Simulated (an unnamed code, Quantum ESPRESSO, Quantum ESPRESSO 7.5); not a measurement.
# Work function of Ti(0001), 4 layers, one monolayer of Pd on top sites

How much energy does it take to lift an electron out of Ti(0001), 4 layers, one monolayer of Pd on top sites, and how far do the settings matter?

Main program and level: Quantum ESPRESSO 7.5; plane-wave DFT, PBE, GBRV ultrasoft pseudopotentials (geometry and cross-check by the unnamed code with PAW datasets; geometry under PBE).

**1. The structure**

The cell holds 5 atoms: 4 Ti and 1 Pd. Its edges and angles: a = 2.950 Å, b = 2.950 Å, c = 26.027 Å, α = 90.0°, β = 90.0°, γ = 60.0°. It derives from Ti. Vacuum lies along c.

**2. Geometry from the unnamed code**

The geometry comes first, from a plane-wave PAW code, so that the later runs on this slab share one structure.

Contents of input.yaml:

```yaml
crystal:
  lattice:
    - [2.95, 0.0, 0.0]
    - [1.475, 2.5547749412, 0.0]
    - [0.0, 0.0, 26.0269]
  atoms:
    - { symbol: Ti, position: [0.6666666667, 0.6666666667, 0.3189008295] }
    - { symbol: Ti, position: [0.0, 0.0, 0.4088961805] }
    - { symbol: Ti, position: [0.6666666667, 0.6666666667, 0.4988915315] }
    - { symbol: Ti, position: [0.0, 0.0, 0.5888868824] }
    - { symbol: Pd, position: [0.0, 0.0, 0.7037680246] }
kpoints:
  mp_grid: { grid: [12, 12, 1] }
hamiltonian:
  xc: pbe
scf:
  occupations: { method: fermi_dirac, width: 0.1 }
  convergence: { dr2_threshold: 1.0e-08 }
efield:
  axis: 3
  dipole_correction: true
  ramp_position: 0.97
  ramp_width: 0.04
relax:
  f_tol: 0.01
  constraints: [{ sites: [0, 1] }]
output:
  write_potential: true
  write_density: true
  volumetric_format: npy
```

Launch:

```console
$ dft run input.yaml --threads 4 --pin off --max-ram 8192MiB --backend cpu --events-out ev --progress --plain --runs-dir out
```

Numbers of over 12 decimals in the logs are rounded to 6 here.

The program printed:

```text
Engine: dft, aarch64-unknown-linux-gnu
Pseudopotentials: kind: paw
Pseudopotential: Ti, paw, valence charge 12, recommended cutoff 420 eV (normal), Ti.paw
Pseudopotential: Pd, paw, valence charge 18, recommended cutoff 420 eV (normal), Pd.paw
Functional definition: PBE
  parameter kappa = 0.804
  parameter beta = 0.066725
  exchange = pbe_x(kappa = kappa, mu = beta*pi^2/3)
  correlation = pbe_c(beta = beta)
Crystal: 5 atoms, lattice volume = 196.154 Å³
Basis set: ecut = 420 eV, 3783 PW (Γ), exchange–correlation on 40×40×360 points (8 copies of the dense FFT grid, shifted against one another)
Bands: 40, of which v1, the nominal top of the filled ones, is band 33 counted from 1 (32 counted from 0)
Symmetry: 6 space group operations
Space group: P3m1 (ITA 156), of the structure as read, at distance tolerance 5.8e-5 Å
k-points: 19 of 144 (time reversal used)
Non-local potential: Ti, projectors of the file, l = 0: 3, l = 1: 2, l = 2: 3, l = 3: 1
Non-local potential: Pd, projectors of the file, l = 0: 2, l = 1: 2, l = 2: 2, l = 3: 1
PAW form: soft (Blöchl's): semilocal exchange-correlation on the pseudo side does not see the compensation charge
PAW one-centre angular grid: Ti, 590 points (default); XC on 64 Gauss nodes
PAW one-centre angular grid: Pd, 590 points (default); XC on 64 Gauss nodes
Initial density: superposition of atomic densities (neutral atoms: chi_scale 0, normalization atom), corrected by the library's trained network
Initial wavefunctions: pseudopotential atomic-orbital guess
Functional: x = pbe(κ = 0.804, μ = 0.219515), c = pbe(β = 0.066725)
SCF iter   1: F=—  HF=-16969.638489 eV  |F-HF|=—  |Δ(HF+E_count)|=         —  Δρ=1.13e-2  dr2=2.55e0  ethr=1.77e-3  p=-0.045 e·Å  D=-4.12e-2 V/Å  ΔV_dip=1.07 eV  dr2_dipole=1.47e0  V_vac-E_F(+/−)=5.13/4.05 eV  ⟨swp⟩=8.5  Hψ=3235  notcnv=0
efield: sawtooth ramp at fractional position 0.9700 (set: `efield.ramp_position`, or a place that a band, a saddle search or an elastic batch's reference lends), width 0.0400; the density the first Hamiltonian is built on has a dipole p = -0.045 e·Å; the dipole correction subtracts the counter field D = -4.12e-2 V/Å, which shifts the + side's vacuum level by +1.07 eV against the − side's; the planar-averaged density in the ramp window peaks in size at 3.9e-5 e/Å³
preconditioner: auto → LDOS  [metal: Δε(μ)=0.006 eV  Ē_g=2.292 eV  σ=0.100 eV  W_gap=0.01  n_scr=18 (ndim 8)  ℏωp=13.5 eV  f_vac=0.475  D(μ)=9.01/eV (n_scr^D=100)  β→1.0]
SCF iter   2: F=—  HF=-16969.609660 eV  |F-HF|=—  |Δ(HF+E_count)|=   2.88e-2  Δρ=3.04e-3  dr2=6.30e-2  ethr=1.77e-3  p=-0.034 e·Å  D=-3.12e-2 V/Å  ΔV_dip=0.81 eV  dr2_dipole=2.48e-2  V_vac-E_F(+/−)=5.17/4.35 eV  ⟨swp⟩=1.4  Hψ=920  notcnv=0
SCF iter   3: F=—  HF=-16969.611567 eV  |F-HF|=—  |Δ(HF+E_count)|=   1.91e-3  Δρ=3.14e-3  dr2=2.64e-2  ethr=9.55e-5  p=-0.026 e·Å  D=-2.44e-2 V/Å  ΔV_dip=0.63 eV  dr2_dipole=1.82e-5  V_vac-E_F(+/−)=5.01/4.37 eV  ⟨swp⟩=3.1  Hψ=1659  notcnv=0
SCF iter   4: F=—  HF=-16969.607338 eV  |F-HF|=—  |Δ(HF+E_count)|=   4.23e-3  Δρ=4.91e-4  dr2=7.40e-4  ethr=4.00e-5  p=-0.031 e·Å  D=-2.87e-2 V/Å  ΔV_dip=0.75 eV  dr2_dipole=3.39e-4  V_vac-E_F(+/−)=5.13/4.38 eV  ⟨swp⟩=2.3  Hψ=1100  notcnv=0
SCF iter   5: F=—  HF=-16969.607371 eV  |F-HF|=—  |Δ(HF+E_count)|=   3.36e-5  Δρ=1.37e-4  dr2=9.97e-5  ethr=1.12e-6  p=-0.029 e·Å  D=-2.71e-2 V/Å  ΔV_dip=0.71 eV  dr2_dipole=7.62e-6  V_vac-E_F(+/−)=5.09/4.39 eV  ⟨swp⟩=2.4  Hψ=1134  notcnv=0
SCF iter   6: F=—  HF=-16969.607396 eV  |F-HF|=—  |Δ(HF+E_count)|=   2.45e-5  Δρ=6.54e-5  dr2=1.36e-5  ethr=1.51e-7  p=-0.030 e·Å  D=-2.73e-2 V/Å  ΔV_dip=0.71 eV  dr2_dipole=2.67e-6  V_vac-E_F(+/−)=5.10/4.39 eV  ⟨swp⟩=2.7  Hψ=1072  notcnv=0
SCF iter   7: F=—  HF=-16969.607409 eV  |F-HF|=—  |Δ(HF+E_count)|=   1.29e-5  Δρ=3.09e-5  dr2=3.90e-6  ethr=2.07e-8  p=-0.029 e·Å  D=-2.71e-2 V/Å  ΔV_dip=0.71 eV  dr2_dipole=9.07e-7  V_vac-E_F(+/−)=5.10/4.39 eV  ⟨swp⟩=2.5  Hψ=1054  notcnv=0
SCF iter   8: F=—  HF=-16969.607444 eV  |F-HF|=—  |Δ(HF+E_count)|=   3.55e-5  Δρ=1.26e-5  dr2=1.04e-6  ethr=5.91e-9  p=-0.029 e·Å  D=-2.70e-2 V/Å  ΔV_dip=0.70 eV  dr2_dipole=8.82e-8  V_vac-E_F(+/−)=5.10/4.40 eV  ⟨swp⟩=2.1  Hψ=1041  notcnv=0
SCF iter   9: F=—  HF=-16969.607445 eV  |F-HF|=—  |Δ(HF+E_count)|=   6.71e-7  Δρ=4.69e-6  dr2=1.17e-7  ethr=1.57e-9  p=-0.029 e·Å  D=-2.70e-2 V/Å  ΔV_dip=0.70 eV  dr2_dipole=1.88e-8  V_vac-E_F(+/−)=5.10/4.40 eV  ⟨swp⟩=2.2  Hψ=1027  notcnv=0
SCF iter  10: F=-16969.607445 eV  HF=-16969.607445 eV  |F-HF|=6.61e-8  |Δ(HF+E_count)|=   3.55e-8  Δρ=1.49e-6  dr2=5.71e-9  ethr=1.52e-11  p=-0.029 e·Å  D=-2.70e-2 V/Å  ΔV_dip=0.70 eV  dr2_dipole=2.64e-10  V_vac-E_F(+/−)=5.10/4.40 eV  ⟨swp⟩=8.8  Hψ=5831  notcnv=0
SCF 1 converged in 10 iterations: F = -16969.607445 eV  dr2 = 5.71e-9
  greatest PAW one-centre occupation: 0.999 electrons in one spin orbital (limit 2), on the Pd atom at site 4 (counted from 0), in its partial waves of l = 0
relax step   1: F+E_penalty+E_count = -16969.60744501 eV  Δ(F+E_penalty+E_count) = +0.000e0 eV  max|allowed force component| = 1.455e0 eV/Å  Δτ_max = 0.0000 Å  (10 SCF iters, accepted)
Initial density: handed on by an earlier stage of this run
Initial wavefunctions: those handed on with the density
SCF iter   1: F=—  HF=-16970.164836 eV  |F-HF|=—  |Δ(HF+E_count)|=         —  Δρ=1.91e-2  dr2=2.40e0  ethr=3.10e-3  p=-0.029 e·Å  D=-2.70e-2 V/Å  ΔV_dip=0.70 eV  dr2_dipole=3.38e-1  V_vac-E_F(+/−)=5.05/4.35 eV  ⟨swp⟩=4.6  Hψ=1911  notcnv=0
efield: sawtooth ramp at fractional position 0.9700 (set: `efield.ramp_position`, or a place that a band, a saddle search or an elastic batch's reference lends), width 0.0400; the density the first Hamiltonian is built on has a dipole p = -0.029 e·Å; the dipole correction subtracts the counter field D = -2.70e-2 V/Å, which shifts the + side's vacuum level by +0.70 eV against the − side's; the planar-averaged density in the ramp window peaks in size at 1.1e-5 e/Å³
preconditioner: auto → LDOS  [metal: Δε(μ)=0.016 eV  Ē_g=2.419 eV  σ=0.100 eV  W_gap=0.04  n_scr=18 (ndim 8)  ℏωp=13.5 eV  f_vac=0.478  D(μ)=8.57/eV (n_scr^D=88)  β→1.0]
SCF iter   2: F=—  HF=-16970.089614 eV  |F-HF|=—  |Δ(HF+E_count)|=   7.52e-2  Δρ=9.37e-3  dr2=2.61e-1  ethr=3.10e-3  p=-0.036 e·Å  D=-3.35e-2 V/Å  ΔV_dip=0.87 eV  dr2_dipole=3.40e-4  V_vac-E_F(+/−)=5.27/4.40 eV  ⟨swp⟩=2.1  Hψ=1188  notcnv=0
[...]
SCF iter   5: F=—  HF=-16970.351816 eV  |F-HF|=—  |Δ(HF+E_count)|=   2.98e-5  Δρ=2.06e-4  dr2=1.75e-4  ethr=2.27e-6  p=-0.006 e·Å  D=-5.89e-3 V/Å  ΔV_dip=0.15 eV  dr2_dipole=6.64e-5  V_vac-E_F(+/−)=4.55/4.39 eV  ⟨swp⟩=2.7  Hψ=1107  notcnv=0
SCF iter   6: F=—  HF=-16970.351850 eV  |F-HF|=—  |Δ(HF+E_count)|=   3.33e-5  Δρ=1.05e-4  dr2=6.50e-5  ethr=2.65e-7  p=-0.007 e·Å  D=-6.19e-3 V/Å  ΔV_dip=0.16 eV  dr2_dipole=5.61e-6  V_vac-E_F(+/−)=4.56/4.39 eV  ⟨swp⟩=2.1  Hψ=1049  notcnv=0
SCF iter   7: F=—  HF=-16970.351855 eV  |F-HF|=—  |Δ(HF+E_count)|=   5.71e-6  Δρ=2.60e-5  dr2=1.72e-6  ethr=9.85e-8  p=-0.007 e·Å  D=-6.17e-3 V/Å  ΔV_dip=0.16 eV  dr2_dipole=2.33e-7  V_vac-E_F(+/−)=4.55/4.39 eV  ⟨swp⟩=2.1  Hψ=961  notcnv=0
SCF iter   8: F=—  HF=-16970.351888 eV  |F-HF|=—  |Δ(HF+E_count)|=   3.26e-5  Δρ=7.54e-6  dr2=1.88e-7  ethr=2.61e-9  p=-0.007 e·Å  D=-6.17e-3 V/Å  ΔV_dip=0.16 eV  dr2_dipole=2.00e-8  V_vac-E_F(+/−)=4.55/4.39 eV  ⟨swp⟩=3.2  Hψ=1310  notcnv=0
SCF iter   9: F=—  HF=-16970.351888 eV  |F-HF|=—  |Δ(HF+E_count)|=   4.32e-7  Δρ=2.84e-6  dr2=1.74e-8  ethr=2.85e-10  p=-0.007 e·Å  D=-6.16e-3 V/Å  ΔV_dip=0.16 eV  dr2_dipole=2.80e-9  V_vac-E_F(+/−)=4.55/4.39 eV  ⟨swp⟩=2.8  Hψ=1368  notcnv=0
SCF iter  10: F=-16970.351888 eV  HF=-16970.351888 eV  |F-HF|=2.18e-9  |Δ(HF+E_count)|=   1.67e-7  Δρ=8.93e-7  dr2=2.57e-9  ethr=1.52e-11  p=-0.007 e·Å  D=-6.16e-3 V/Å  ΔV_dip=0.16 eV  dr2_dipole=2.86e-11  V_vac-E_F(+/−)=4.55/4.39 eV  ⟨swp⟩=9.8  Hψ=5252  notcnv=0
SCF 3 converged in 10 iterations: F = -16970.351888 eV  dr2 = 2.57e-9
relax step   3: F+E_penalty+E_count = -16970.35188839 eV  Δ(F+E_penalty+E_count) = -3.062e-1 eV  max|allowed force component| = 5.919e-1 eV/Å  Δτ_max = 0.1945 Å  (10 SCF iters, accepted)
[...]
relax step   4: F+E_penalty+E_count = -16970.44094314 eV  Δ(F+E_penalty+E_count) = -8.905e-2 eV  max|allowed force component| = 2.800e-1 eV/Å  Δτ_max = 0.1947 Å  (10 SCF iters, accepted)
[...]
relax step   5: F+E_penalty+E_count = -16970.46676532 eV  Δ(F+E_penalty+E_count) = -2.582e-2 eV  max|allowed force component| = 1.724e-2 eV/Å  Δτ_max = 0.1698 Å  (11 SCF iters, accepted)
SCF iter   1: F=—  HF=-16970.466861 eV  |F-HF|=—  |Δ(HF+E_count)|=         —  Δρ=5.60e-4  dr2=3.26e-3  ethr=6.90e-5  p=-0.004 e·Å  D=-3.79e-3 V/Å  ΔV_dip=0.10 eV  dr2_dipole=2.32e-5  V_vac-E_F(+/−)=4.52/4.42 eV  ⟨swp⟩=1.8  Hψ=1170  notcnv=0
efield: sawtooth ramp at fractional position 0.9700 (set: `efield.ramp_position`, or a place that a band, a saddle search or an elastic batch's reference lends), width 0.0400; the density the first Hamiltonian is built on has a dipole p = -0.004 e·Å; the dipole correction subtracts the counter field D = -3.79e-3 V/Å, which shifts the + side's vacuum level by +0.10 eV against the − side's; the planar-averaged density in the ramp window peaks in size at 6.7e-6 e/Å³
preconditioner: auto → LDOS  [metal: Δε(μ)=0.020 eV  Ē_g=2.878 eV  σ=0.100 eV  W_gap=0.05  n_scr=18 (ndim 8)  ℏωp=13.5 eV  f_vac=0.501  D(μ)=6.90/eV (n_scr^D=50)  β→1.0]
SCF iter   2: F=—  HF=-16970.466874 eV  |F-HF|=—  |Δ(HF+E_count)|=   1.28e-5  Δρ=3.24e-4  dr2=7.61e-4  ethr=4.94e-6  p=-0.005 e·Å  D=-4.72e-3 V/Å  ΔV_dip=0.12 eV  dr2_dipole=1.85e-5  V_vac-E_F(+/−)=4.54/4.42 eV  ⟨swp⟩=2.2  Hψ=1089  notcnv=0
SCF iter   3: F=—  HF=-16970.466764 eV  |F-HF|=—  |Δ(HF+E_count)|=   1.10e-4  Δρ=9.84e-5  dr2=3.91e-5  ethr=1.15e-6  p=-0.004 e·Å  D=-3.72e-3 V/Å  ΔV_dip=0.10 eV  dr2_dipole=1.24e-6  V_vac-E_F(+/−)=4.51/4.42 eV  ⟨swp⟩=2.2  Hψ=1061  notcnv=0
SCF iter   4: F=—  HF=-16970.466764 eV  |F-HF|=—  |Δ(HF+E_count)|=   3.47e-7  Δρ=1.61e-5  dr2=1.52e-6  ethr=5.92e-8  p=-0.004 e·Å  D=-3.83e-3 V/Å  ΔV_dip=0.10 eV  dr2_dipole=7.95e-10  V_vac-E_F(+/−)=4.52/4.42 eV  ⟨swp⟩=3.1  Hψ=1260  notcnv=0
SCF iter   5: F=—  HF=-16970.466803 eV  |F-HF|=—  |Δ(HF+E_count)|=   3.91e-5  Δρ=5.45e-6  dr2=9.89e-8  ethr=2.31e-9  p=-0.004 e·Å  D=-3.80e-3 V/Å  ΔV_dip=0.10 eV  dr2_dipole=1.58e-9  V_vac-E_F(+/−)=4.52/4.42 eV  ⟨swp⟩=2.1  Hψ=1030  notcnv=0
SCF iter   6: F=-16970.466803 eV  HF=-16970.466803 eV  |F-HF|=9.41e-9  |Δ(HF+E_count)|=   7.86e-8  Δρ=2.05e-6  dr2=8.25e-9  ethr=1.52e-11  p=-0.004 e·Å  D=-3.80e-3 V/Å  ΔV_dip=0.10 eV  dr2_dipole=2.05e-10  V_vac-E_F(+/−)=4.52/4.42 eV  ⟨swp⟩=10.6  Hψ=5620  notcnv=0
SCF 6 converged in 6 iterations: F = -16970.466803 eV  dr2 = 8.25e-9
relax step   6: F+E_penalty+E_count = -16970.46680334 eV  Δ(F+E_penalty+E_count) = -3.802e-5 eV  max|allowed force component| = 1.138e-3 eV/Å  Δτ_max = 0.0056 Å  (6 SCF iters, accepted)
NSCF: frozen V_eff on 19 k-points
the band table was solved once a step of the walk had ended and its energy, with any forces and stress, was formed, with the checks that follow a solve (3253 applications of the Hamiltonian). They found nothing against the state; the energy, forces and stress were not computed again (output.eigenvalues in the input reference)
WARN: The output density's exchange-correlation potential varies sharply where the density is thin. Do not read a vacuum level from v_tot or v_xc, or from such a field of the output density. On a cell that repeats whose density bears no net charge and no dipole along the vacuum's axis use v_es (v_loc + v_h of the components); under efield.dipole_correction with no amplitude use v_es + v_field, which holds any externa [...]
SCF converged after 6 iterations
Free energy (F): -16970.466803 eV
Harris-Foulkes:  -16970.466803 eV  (|F-HF|=9.41e-9)
Internal energy: -16970.242380 eV  (E = F + TS)
E sigma→0 (E₀):  -16970.354592 eV
Entropy (-TS):   -0.224423 eV (-44.885 meV/atom)
Fermi energy:    3.791247 eV
Dipole field:    D = -0.003816 V/Å  (p = -0.004137 e·Å, saw-weighted, corrected)
Work function:   Φ+ = 4.5154 eV   Φ− = 4.4160 eV
Levels:          The Fermi level and band energies are counted from a zero that moves with the ramp; work functions are not
--- Per-component energies (eV) ---
  E_band       = -1517.213811
  E_kinetic    = 1600.303952
  E_local      = -73637.440846  (includes V_loc(G=0)·N_el)
  E_nonlocal   = 250.825664
  E_hartree    = 35989.444092
  E_xc         = -555.576574
  E_vxc        = -695.225570  (∫ρ·V_xc dr)
  E_paw        = -7941.514854  (= ΣΔE_a)
  E_vpaw       = -1014.722265  (= ΣTr[D̂ρ^β])
  E_aug_tail   = 0.000687  (compensation charges beyond the density's cutoff)
  E_efield     = 0.000008  (sawtooth field / dipole correction)
  E_vefield    = 0.156926  (∫n·V_field dr)
  E_ewald      = 27323.715491
  E_smearing   = -0.224423  (= −TS)
  E_closure    = 0.000000  (closes the sum)
  Σ components = -16970.466803   (vs F -16970.466803, Δ=0.00e0)
--- Forces (eV/Å), atoms counted from 1 ---
  atom   1  Ti     0.00000000     0.00000000     0.56030653
  atom   2  Ti    -0.00000000    -0.00000000    -0.55882284
  atom   3  Ti    -0.00000000     0.00000000    -0.00113768
  atom   4  Ti    -0.00000000    -0.00000000     0.00009709
  atom   5  Pd     0.00000000     0.00000000    -0.00044512
  max |Σ_I F_I| component: 2.03e-6 eV/Å
--- Band table (eV; the first three rows and the last of 19) ---
  k-point 0: bands = [... 29 lower, 2.0034, 3.6996, 4.1510, 4.2487, 4.4671, 4.4671, 4.5382, 4.5382, ... 3 higher]
  k-point 1: bands = [... 29 lower, 1.9785, 3.6598, 3.9452, 4.1483, 4.3488, 4.3625, 4.5722, 4.5970, ... 3 higher]
  k-point 2: bands = [... 29 lower, 1.9217, 3.3913, 3.5879, 3.8728, 4.0342, 4.1869, 4.4687, 4.6256, ... 3 higher]
  k-point 18: bands = [... 29 lower, 2.6021, 3.1080, 3.2742, 3.7443, 3.7662, 3.8985, 4.0790, 4.4816, ... 3 higher]
--- Relaxed structure (6 steps of the walk, 6 accepted, 0 SCFs on fresh bases) ---
  F+E_penalty+E_count = -16970.46680334 eV   max|allowed force component| = 1.138e-3 eV/Å
  atoms:
    - { symbol: Ti, position: [0.666667, 0.666667, 0.3189008295] }
    - { symbol: Ti, position: [0, 0, 0.408896] }
    - { symbol: Ti, position: [0.666667, 0.666667, 0.499938] }
    - { symbol: Ti, position: [-2.3848264410017442e-18, 0, 0.586778] }
    - { symbol: Pd, position: [-3.2820856767981166e-17, 0, 0.674750] }
```

Elapsed: 25 s, on 4 threads of Arm Neoverse V1, shared host; peak memory 0.55 GiB; 96 s of CPU time.

The steps of the relaxation:

```csv
step,energy less that of the first step (eV),largest force component (eV/Å)
1,0.0000,1.4550
2,-0.4382,1.4757
3,-0.7444,0.5919
4,-0.8335,0.2800
5,-0.8593,0.0172
6,-0.8594,0.0011
```

The atoms that moved most (Å):

```csv
atom,dx,dy,dz,length
Pd5,0.000,0.000,-0.755,0.755
Ti4,0.000,0.000,-0.055,0.055
Ti3,0.000,0.000,0.027,0.027
```

Final coordinates:

```xyz
5
Lattice="2.9500 0.0000 0.0000 1.4750 2.5548 0.0000 0.0000 0.0000 26.0269" Properties=species:S:1:pos:R:3
Ti    2.9500    1.7032    8.3000
Ti    0.0000    0.0000   10.6423
Ti    2.9500    1.7032   13.0118
Ti    0.0000    0.0000   15.2720
Pd    0.0000    0.0000   17.5616
```

The relaxation lowers the energy by 172 meV an atom. Held were the atoms numbered 1 and 2; the forces quoted are those on the free ones.

Numbers from this step:

- free energy: -16970.4668 eV
- energy at zero smearing: -16970.3546 eV
- smearing term TS: 0.2244 eV
- Fermi energy: 3.791 eV
- symmetry operations: 6
- work function of the upper face: 4.515 eV
- work function of the lower face: 4.416 eV
- dipole along the normal: -0.004137 e·Å

(Part 1 of 8 ends here.)

[Logs are printed without paths, hosts, clocks, repeated set-up lines and the standing remarks that a program may print on its own settings, such as how far it seeks lower states.]

[Hosts, paths, dates, database ids (printed as entryN), source tags and the programs' standing remarks are cut or masked in the printed files.]

[Maps of the electrostatic potential energy from the unnamed code leave out the sawtooth potential of an applied field or a dipole correction, so their vacuum need not be flat; planar profiles and work functions include it.]
